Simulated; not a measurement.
What a trial cell of Zr₃Mo relaxes into

These are results of DFT PBE, scalar-relativistic, plane waves, PAW, not measurements. Cutoff 420 eV, Γ-centred k mesh, Gaussian smearing, no spin polarisation in the final step.

Zr₃Mo was placed on the A15 structure type (Pm-3n, No. 223), with Mo in place of Si, Zr in place of Cr, at a guessed volume.

```
Zr Mo
1.0
     5.08573    0.00000    0.00000
     0.00000    5.08573    0.00000
     0.00000    0.00000    5.08573
Zr Mo
6 2
Direct
  0.00000 0.50000 0.25000
  0.00000 0.50000 0.75000
  0.25000 0.00000 0.50000
  0.75000 0.00000 0.50000
  0.50000 0.75000 0.00000
  0.50000 0.25000 0.00000
  0.00000 0.00000 0.00000
  0.50000 0.50000 0.50000
```

Cell and atoms relax at zero pressure; the relaxation can't lower the symmetry of the start. After a coarse first stage the cell is made exact in the group found at 0.06 Å.

Energies over the elements count from the elements' standard structures at the same level, with no empirical corrections.

(1) Which crystal results?

(2) What are its volume, energy, density and gap?

Results:

(1) It keeps Pm-3n (No. 223). The result has the A15 structure. Conventional cell: a = 5.490 Å. Around Zr lie 2 Zr at 2.74 Å, 4 Mo at 3.07 Å and 8 Zr at 3.36 Å; Mo has 12 Zr at 3.07 Å.

```xyz
8
Lattice="5.4899 0.0000 0.0000 0.0000 5.4899 0.0000 0.0000 0.0000 5.4899" Properties=species:S:1:pos:R:3 pbc="T T T"
Zr    0.0000    2.7449    1.3725
Zr    0.0000    2.7449    4.1174
Zr    1.3725    0.0000    2.7449
Zr    4.1174    0.0000    2.7449
Zr    2.7449    4.1174    0.0000
Zr    2.7449    1.3725    0.0000
Mo    0.0000    0.0000    0.0000
Mo    2.7449    2.7449    2.7449
```

(2) The volume per atom is 20.68 Å³. The density is 7.42 g/cm³ and the energy over the elements is 0.16 eV/atom. The gap on the 8×8×8 mesh is 0 eV (a metal).

The final run used a 8×8×8 mesh on its 8-atom cell and 0.10 eV smearing. For metals, differences of a few meV/atom aren't resolved. A structure relaxed within its symmetry needn't be a true minimum. The steps took about 2.6 core-minutes in all.